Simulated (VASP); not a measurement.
# InP (F-43m) in VASP: single point with r2SCAN

Aim: the single point of InP with r2SCAN.

Everything below comes from runs of VASP 6.6.1. Logs are shortened: lines on timing, memory, paths and dates and some standing lists are left out, and cuts for length are marked.

**Experimental background.**

From a printed reference work, data compilation, for a bulk crystal of InP at 1.6 K: band gap 1.4236 eV (direct).

How close the calculation comes is told below.

## (1) The cell of the first run

The structure is cubic, space group F-43m (No. 216). Conventional cell: a = 5.907 Å, b = 5.907 Å, c = 5.907 Å, α = 90.00°, β = 90.00°, γ = 90.00°. In (site symmetry -43m) has 4 P at 2.56 Å within 3.4 Å. P (site symmetry -43m) has 4 In at 2.56 Å within 3.4 Å.

## (2) Single point, r2SCAN

POSCAR reads:

```
InP
1.0
    0.0000000000      2.9535688262      2.9535688262
    2.9535688262      0.0000000000      2.9535688262
    2.9535688262      2.9535688262      0.0000000000
In P
1 1
Direct
    0.0000000000      0.0000000000      0.0000000000
    0.2500000000      0.2500000000      0.2500000000
```

INCAR.step1 reads:

```
SYSTEM = InP
PREC = Accurate
ENCUT = 550
ISMEAR = 0
SIGMA = 0.02
LREAL = .False.
LASPH = .True.
NELM = 120
NBANDS = 16
GGA = PE
ALGO = Normal
EDIFF = 1E-5
LWAVE = .True.
LCHARG = .False.
GGA_COMPAT = .False.
```

INCAR.step2 reads:

```
SYSTEM = InP
PREC = Accurate
ENCUT = 550
EDIFF = 1E-6
ISMEAR = 0
SIGMA = 0.02
LREAL = .False.
LASPH = .True.
NELM = 120
ALGO = Normal
ISIF = 2
LWAVE = .False.
LCHARG = .False.
METAGGA = R2SCAN
LMIXTAU = .True.
NBANDS = 16
ISTART = 1
GGA_COMPAT = .False.
```

KPOINTS reads:

```
Automatic mesh
0
Gamma
  8 8 8
  0 0 0
```

Potentials or basis: VASP PAW PBE potentials, release 64 (In_d, P).

Run with:

```
cat potpaw_PBE.64/In_d/POTCAR potpaw_PBE.64/P/POTCAR > POTCAR
cp INCAR.step1 INCAR
mpirun -np 1 vasp_std > vasp.out
cp INCAR.step2 INCAR
mpirun -np 1 vasp_std > vasp.out
```

OUTCAR:

```text
SYSTEM = InP
   PREC = Accurate
   ENCUT = 550
   EDIFF = 1E-6
   ISMEAR = 0
   LREAL = .False.
   LASPH = .True.
   NELM = 120
   ISIF = 2
   METAGGA = R2SCAN
   ISTART = 1

 ion  position               nearest neighbor table
   1  0.000  0.000  0.000-   2 2.56   2 2.56   2 2.56   2 2.56
   2  0.250  0.250  0.250-   1 2.56   1 2.56   1 2.56   1 2.56

  LATTYP: Found a face centered cubic cell.
 ALAT       =     5.9071376524

  Lattice vectors:

 A1 = (   0.0000000000,   2.9535688262,   2.9535688262)
 A2 = (   2.9535688262,   0.0000000000,   2.9535688262)
 A3 = (   2.9535688262,   2.9535688262,   0.0000000000)

Analysis of symmetry for initial positions (statically):
=====================================================================
 Subroutine PRICEL returns:
 Original cell was already a primitive cell.

 Routine SETGRP: Setting up the symmetry group for a
 face centered cubic supercell.

 Subroutine GETGRP returns: Found 24 space group operations
 (whereof 24 operations were pure point group operations)
 out of a pool of 48 trial point group operations.

The static configuration has the point symmetry T_d .

Analysis of symmetry for dynamics (positions and initial velocities):
=====================================================================
 Subroutine PRICEL returns:
 Original cell was already a primitive cell.

 Routine SETGRP: Setting up the symmetry group for a
 face centered cubic supercell.

 Subroutine GETGRP returns: Found 24 space group operations
 (whereof 24 operations were pure point group operations)
 out of a pool of 48 trial point group operations.

The dynamic configuration has the point symmetry T_d .

 Subroutine INISYM returns: Found 24 space group operations
 (whereof 24 operations are pure point group operations),
 and found     1 'primitive' translations

----------------------------------------------------------------------------------------

                                     Primitive cell

  volume of cell :      51.5313

  direct lattice vectors                    reciprocal lattice vectors
     0.000000000  2.953568826  2.953568826    -0.169286727  0.169286727  0.169286727
     2.953568826  0.000000000  2.953568826     0.169286727 -0.169286727  0.169286727
     2.953568826  2.953568826  0.000000000     0.169286727  0.169286727 -0.169286727

  length of vectors
     4.176977091  4.176977091  4.176977091     0.293213212  0.293213212  0.293213212

  position of ions in fractional coordinates (direct lattice)
     0.000000000  0.000000000  0.000000000
     0.250000000  0.250000000  0.250000000

  ion indices of the primitive-cell ions
   primitive index   ion index
                 1           1
                 2           2

----------------------------------------------------------------------------------------

 KPOINTS: Automatic mesh

Automatic generation of k-mesh.
 Grid dimensions read from file:
 generate k-points for:    8    8    8

 Generating k-lattice:

  Cartesian coordinates                     Fractional coordinates (reciprocal lattice)
    -0.021160841  0.021160841  0.021160841     0.125000000  0.000000000  0.000000000
     0.021160841 -0.021160841  0.021160841     0.000000000  0.125000000  0.000000000
     0.021160841  0.021160841 -0.021160841     0.000000000  0.000000000  0.125000000

  Length of vectors
     0.036651652  0.036651652  0.036651652

  Shift w.r.t. Gamma in fractional coordinates (k-lattice)
     0.000000000  0.000000000  0.000000000

 Subroutine IBZKPT returns following result:
 ===========================================

 Found     29 irreducible k-points:

 Following reciprocal coordinates:
            Coordinates               Weight
  0.000000  0.000000  0.000000      1.000000
  0.125000  0.000000  0.000000      8.000000
  0.250000  0.000000  0.000000      8.000000
  0.375000  0.000000  0.000000      8.000000
  0.500000  0.000000  0.000000      4.000000
  0.125000  0.125000  0.000000      6.000000
[... 16 lines left out ...]
  0.500000  0.250000  0.125000     48.000000
 -0.375000  0.250000  0.125000     24.000000
 [... further k-points ...]
   k-points           NKPTS =     29   k-points in BZ     NKDIM =     29   number of bands    NBANDS=     16
   number of dos      NEDOS =    301   number of ions     NIONS =      2
   total plane-waves  NPLWV =  32768
   dimension x,y,z NGX =    32 NGY =   32 NGZ =   32
   dimension x,y,z NGXF=    64 NGYF=   64 NGZF=   64
   ions per type =               1   1
   NGX,Y,Z   is equivalent  to a cutoff of  12.74, 12.74, 12.74 a.u.
   NGXF,Y,Z  is equivalent  to a cutoff of  25.47, 25.47, 25.47 a.u.
 SYSTEM =  InP
   PREC   = accura    normal or accurate (medium, high low for compatibility)
   ISTART =      1    job   : 0-new  1-cont  2-samecut
   ICHARG =      0    charge: 1-file 2-atom 10-const
   ISPIN  =      1    spin polarized calculation?
   LNONCOLLINEAR =      F non collinear calculations
   LSORBIT =      F    spin-orbit coupling
   LASPH  =      T    aspherical Exc in radial PAW
   ENCUT  =  550.0 eV  40.42 Ry    6.36 a.u.   7.99  7.99  7.99*2*pi/ulx,y,z
   NELM   =    120;   NELMIN=  2; NELMDL=  0     # of ELM steps
   EDIFF  = 0.1E-05   stopping-criterion for ELM
   LREAL  =      F    real-space projection
   EDIFFG = 0.1E-04   stopping-criterion for IOM
   NSW    =      0    number of steps for IOM
   IBRION =     -1    ionic relax: 0-MD 1-quasi-New 2-CG
   NFREE  =      0    steps in history (QN), initial steepest desc. (CG)
   ISIF   =      2    stress and relaxation
   ISYM   =      2    0-nonsym 1-usesym 2-fastsym
   POTIM  = 0.5000    time-step for ionic-motion
   TEBEG  =    0.0;   TEEND  =   0.0 temperature during run
   PSTRESS=    0.0 pullay stress
   NELECT =      18.0000    total number of electrons
   NUPDOWN=      -1.0000    fix difference up-down
   EMIN   =  10.00;   EMAX   =-10.00  energy-range for DOS
   EFERMI =   0.00;   METHOD = LEGACY
   ISMEAR =     0;   SIGMA  =   0.02  broadening in eV -4-tet -1-fermi 0-gaus
   EFERMI_NEDOS =   21; number of points for ismear=-14 and -15
   IALGO  =     38    algorithm
   IMIX   =      4    mixing-type and parameters
     AMIX     =   0.40;   BMIX     =  1.00
     AMIX_MAG =   1.60;   BMIX_MAG =  1.00
  volume/ion in A,a.u.               =      25.77       173.88
  Fermi-wavevector in a.u.,A,eV,Ry     =   1.152945  2.178750 18.085980  1.329282
  Thomas-Fermi vector in A             =   2.289592
   LORBIT       =      0    0 simple, 1 ext, 2 COOP (PROOUT), +10 PAW based schemes
   METAGGA = R2SCAN    functional components
   LHFCALC =     F    Hartree Fock is set to
   AEXX    =    0.0000 exact exchange contribution
   IVDW    =     0    specifies the selected vdW correction
   LEPSILON=     F    determine dielectric tensor
   LRPA    =     F    only Hartree local field effects (RPA)
 non-spin polarized calculation
 Gauss-broadening in eV      SIGMA  =   0.02
  energy-cutoff  :      550.00
  volume of cell :       51.53
 maximum number of plane-waves:      1540
   NGX = 15   NGY = 15   NGZ = 15

 number of electron      18.0000009 magnetization

 Free energy of the ion-electron system (eV)
  ---------------------------------------------------
  ext. energy  EPLUGINS =         0.00000000
  ---------------------------------------------------
  free energy    TOTEN  =       -32.29770432 eV

  energy without entropy =      -32.29770432  energy(sigma->0) =      -32.29770432

 E-fermi :   4.8514     XC(G=0):  -9.7715

 val. band max:        4.7563465781   @ k =   0.0000   0.0000   0.0000
 cond. band min:       5.7877022435   @ k =   0.0000   0.0000   0.0000
 fundamental gap:      1.0313556654
 Fermi energy:         4.8513784733

 k-point     1 :       0.0000    0.0000    0.0000
  band No.  band energies     occupation
      1      -9.8557      2.00000
      2      -9.8557      2.00000
      3      -9.8557      2.00000
      4      -9.6890      2.00000
      5      -9.6890      2.00000
      6      -7.0803      2.00000
[... 8 lines left out ...]
     15      14.6410      0.00000
     16      14.6410      0.00000

 k-point     2 :       0.1250    0.0000    0.0000
  band No.  band energies     occupation
      1      -9.8754      2.00000
      2      -9.8482      2.00000
      3      -9.8482      2.00000
      4      -9.6888      2.00000
      5      -9.6888      2.00000
      6      -6.8988      2.00000
[... 8 lines left out ...]
     15      13.9991      0.00000
     16      14.5562      0.00000

 k-point     3 :       0.2500    0.0000    0.0000
  band No.  band energies     occupation
      1      -9.9202      2.00000
      2      -9.8320      2.00000
      3      -9.8320      2.00000
      4      -9.6865      2.00000
      5      -9.6865      2.00000
      6      -6.3944      2.00000
[... 8 lines left out ...]
     15      13.7801      0.00000
     16      14.3432      0.00000

 k-point     4 :       0.3750    0.0000    0.0000
  band No.  band energies     occupation
      1      -9.9618      2.00000
      2      -9.8192      2.00000
      3      -9.8192      2.00000
      4      -9.6805      2.00000
      5      -9.6805      2.00000
      6      -5.7273      2.00000
[... 8 lines left out ...]
     15      14.7555      0.00000
     16      14.7555      0.00000
[... 324 lines left out ...]
 k-point    22 :       0.3750    0.2500    0.1250
  band No.  band energies     occupation
      1      -9.9598      2.00000
      2      -9.8125      2.00000
      3      -9.8063      2.00000
      4      -9.7034      2.00000
      5      -9.6742      2.00000
      6      -5.9769      2.00000
[... 8 lines left out ...]
     15      15.4473      0.00000
     16      16.9149      0.00000

 k-point    23 :       0.5000    0.2500    0.1250
  band No.  band energies     occupation
      1      -9.9851      2.00000
      2      -9.8057      2.00000
      3      -9.7915      2.00000
      4      -9.7000      2.00000
      5      -9.6740      2.00000
      6      -5.3692      2.00000
[... 8 lines left out ...]
     15      16.1228      0.00000
     16      16.6960      0.00000

 k-point    24 :      -0.3750    0.2500    0.1250
  band No.  band energies     occupation
      1      -9.9944      2.00000
      2      -9.8045      2.00000
      3      -9.7862      2.00000
      4      -9.6946      2.00000
      5      -9.6765      2.00000
      6      -5.0367      2.00000
[... 8 lines left out ...]
     15      15.9811      0.00000
     16      16.6369      0.00000

 [... further k-points ...]

------------------------ aborting loop because EDIFF is reached ----------------------------------------

  FORCE on cell =-STRESS in cart. coord.  units (eV):
  Direction    XX          YY          ZZ          XY          YZ          ZX
  --------------------------------------------------------------------------------------
  -------------------------------------------------------------------------------------
  Total       -0.0333075     -0.0333075     -0.0333075      0.0000000      0.0000000      0.0000000
  in kB       -1.0355742     -1.0355742     -1.0355742      0.0000000      0.0000000      0.0000000
  external PRESSURE =      -1.0355742 kB  Pullay stress =       0.0000000 kB

 VOLUME and BASIS-vectors are now :
 -----------------------------------------------------------------------------
  energy-cutoff  :      550.00
  volume of cell :       51.53
      direct lattice vectors                 reciprocal lattice vectors
     0.000000000  2.953568826  2.953568826    -0.169286727  0.169286727  0.169286727
     2.953568826  0.000000000  2.953568826     0.169286727 -0.169286727  0.169286727
     2.953568826  2.953568826  0.000000000     0.169286727  0.169286727 -0.169286727

 POSITION                                       TOTAL-FORCE (eV/Angst)
 -----------------------------------------------------------------------------------
      0.00000      0.00000      0.00000         0.000000      0.000000      0.000000
      1.47678      1.47678      1.47678        -0.000000     -0.000000     -0.000000
 -----------------------------------------------------------------------------------
    total drift:                               -0.000000     -0.000000     -0.000000

  FREE ENERGIE OF THE ION-ELECTRON SYSTEM (eV)
  ---------------------------------------------------
  free  energy   TOTEN  =       -32.2977043167 eV

  energy  without entropy=      -32.2977043167  energy(sigma->0) =      -32.29770432
```

It took 88 s on 1 thread of Intel Xeon 8481C, shared host; peak memory 0.19 GiB.

Results:

| Item | Value |
| --- | --- |
| Free energy | -32.2977 eV |
| Pressure | -0.1 GPa |
| Band gap on the k mesh | 1.03 eV |

Levels at points of the mesh, in eV from the valence-band top:
| k point | band 6 | band 7 | band 8 | band 9 | band 10 | band 11 | band 12 | band 13 |
| --- | --- | --- | --- | --- | --- | --- | --- | --- |
| (0.00, 0.00, 0.00) | -11.84 | 0.00 | 0.00 | 0.00 | 1.03 | 4.44 | 4.44 | 4.44 |
| (0.50, 0.00, 0.00) | -10.11 | -5.75 | -0.97 | -0.97 | 1.80 | 5.16 | 5.16 | 7.50 |
| (0.50, 0.50, 0.00) | -9.46 | -5.77 | -2.33 | -2.33 | 2.04 | 2.55 | 9.73 | 10.15 |

Caveat: the PAW data sets were made with another functional, which shifts forces and pressure a little; spin-orbit coupling is left out, which moves the levels of the heavy elements.

## (3) Against experiment

Step 2. Against the measured gap of InP, 1.4236 eV (direct; 1.6 K; a printed reference work, data compilation), the calculated 1.03 eV is off by -0.39 eV. Spin-orbit coupling on In is left out. The value is that of r2SCAN, without temperature or zero-point motion.
